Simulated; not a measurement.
Input

```yaml
crystal:
  lattice:
    - [0.0, 2.2623124468, 2.2623124468]
    - [2.2623124468, 0.0, 2.2623124468]
    - [2.2623124468, 2.2623124468, 0.0]
  atoms:
    - { symbol: Mg, position: [0.0, 0.0, 0.0] }
hamiltonian:
  xc: pbe
  pseudopotentials:
    kind: paw
    paw:
      Mg: "pseudopotentials/Mg.paw"
basis:
  ecutwfc: 420
  fft_grid_basis: typed
kpoints:
  mp_grid: { grid: [20, 20, 20], shift: [0, 0, 0] }
magnetization:
  spin_polarized: false
scf:
  occupations: { method: fermi_dirac, width: 0.1 }
```

Terminal output

```
Engine: dft, x86_64-unknown-linux-gnu
Pseudopotentials: kind: paw
Pseudopotential: Mg, paw, valence charge 10, recommended cutoff 420 eV (normal) 
Functional definition: PBE
  parameter kappa = 0.804
  parameter beta = 0.06672455060314922
  exchange = pbe_x(kappa = kappa, mu = beta*pi^2/3)
  correlation = pbe_c(beta = beta)
Crystal: 1 atoms, lattice volume = 23.157 Å³
Basis set: ecut = 420 eV, 459 PW (Γ)
Bands: 9, of which v1, the nominal top of the filled ones, is band 5 counted from 1 (4 counted from 0)
Symmetry: 48 space group operations
Space group: Fm-3m (ITA 225), of the structure as read, at distance tolerance 2.9e-5 Å
k-points: 256 of 8000
Non-local potential: Mg, projectors of the file, l = 0: 3, l = 1: 2, l = 2: 1
PAW form: soft (Blöchl's): semilocal exchange-correlation on the pseudo side does not see the compensation charge
PAW one-centre angular grid: Mg, 110 points (default); XC on 64 Gauss nodes
Initial density: superposition of atomic densities (neutral atoms: chi_scale 0, normalization atom), corrected by the library's trained network
Initial wavefunctions: pseudopotential atomic-orbital guess
Functional: x = pbe(κ = 0.804, μ = 0.2195149727645171), c = pbe(β = 0.06672455060314922)
SCF iter   1: F=—  HF=-1923.797418 eV  |F-HF|=—  |Δ(HF+E_count)|=         —  Δρ=4.55e-4  dr2=2.13e-5  ethr=1.77e-3  ⟨swp⟩=5.4  Hψ=16122  notcnv=0
SCF iter   2: F=—  HF=-1923.797542 eV  |F-HF|=—  |Δ(HF+E_count)|=   1.23e-4  Δρ=2.70e-4  dr2=7.22e-6  ethr=2.13e-7  ⟨swp⟩=2.8  Hψ=5864  notcnv=0
SCF iter   3: F=—  HF=-1923.797548 eV  |F-HF|=—  |Δ(HF+E_count)|=   6.16e-6  Δρ=7.93e-5  dr2=7.41e-7  ethr=7.22e-8  ⟨swp⟩=2.9  Hψ=3343  notcnv=0
iter 4 did not close the SCF: its close was put off for the readings that it lacked (scf_convergence_deferred on its scf_iter line)
SCF iter   4: F=-1923.797549 eV  HF=-1923.797549 eV  |F-HF|=4.23e-8  |Δ(HF+E_count)|=   1.04e-6  Δρ=1.72e-5  dr2=2.27e-8  ethr=7.41e-9  ⟨swp⟩=1.9  Hψ=2570  notcnv=0
iter 5 did not close the SCF: its close was put off for the readings that it lacked (scf_convergence_deferred on its scf_iter line)
SCF iter   5: F=-1923.797549 eV  HF=-1923.797549 eV  |F-HF|=2.15e-9  |Δ(HF+E_count)|=   2.59e-8  Δρ=4.24e-6  dr2=1.73e-9  ethr=2.27e-10  ⟨swp⟩=2.0  Hψ=3328  notcnv=0
SCF iter   6: F=-1923.797549 eV  HF=-1923.797549 eV  |F-HF|=7.44e-11  |Δ(HF+E_count)|=   1.29e-9  Δρ=7.22e-7  dr2=5.89e-11  ethr=1.73e-11  ⟨swp⟩=1.0  Hψ=6656  notcnv=0
SCF 1 converged in 6 iterations: F = -1923.797549 eV  dr2 = 5.89e-11
SCF converged after 6 iterations
Free energy (F): -1923.797549 eV
Harris-Foulkes:  -1923.797549 eV  (|F-HF|=7.44e-11)
Internal energy: -1923.782275 eV  (E = F + TS)
E sigma→0 (E₀):  -1923.789912 eV
Entropy (-TS):   -0.015274 eV (-15.274 meV/atom)
Fermi energy:    5.558423 eV
--- Per-component energies (eV) ---
  E_band       = -358.172615
  E_kinetic    = 74.788498
  E_local      = -1623.868684  (includes V_loc(G=0)·N_el)
  E_nonlocal   = 95.739883
  E_hartree    = 580.067567
  E_xc         = -28.375780
  E_vxc        = -36.604229  (∫ρ·V_xc dr)
  E_paw        = -292.566223  (= ΣΔE_a)
  E_vpaw       = -28.362983  (= ΣTr[D̂ρ^β])
  E_aug_tail   = -0.000004  (compensation charges beyond the density's cutoff)
  E_ewald      = -729.567533
  E_smearing   = -0.015274  (= −TS)
  E_closure    = -0.000000  (closes the sum)
  Σ components = -1923.797549   (vs F -1923.797549, Δ=0.00e0)
```

Command:

```sh
dft run input.yaml --threads 1 --pin off --max-ram 3584MiB --backend cpu --events-out ev --progress --plain --runs-dir out
```

On 1 thread of Intel(R) Xeon(R) Platinum 8259CL CPU @ 2.50GHz (Skylake/Cascade Lake) (shared host) this took about 3.9 s of wall time and 3.8 s of CPU time.
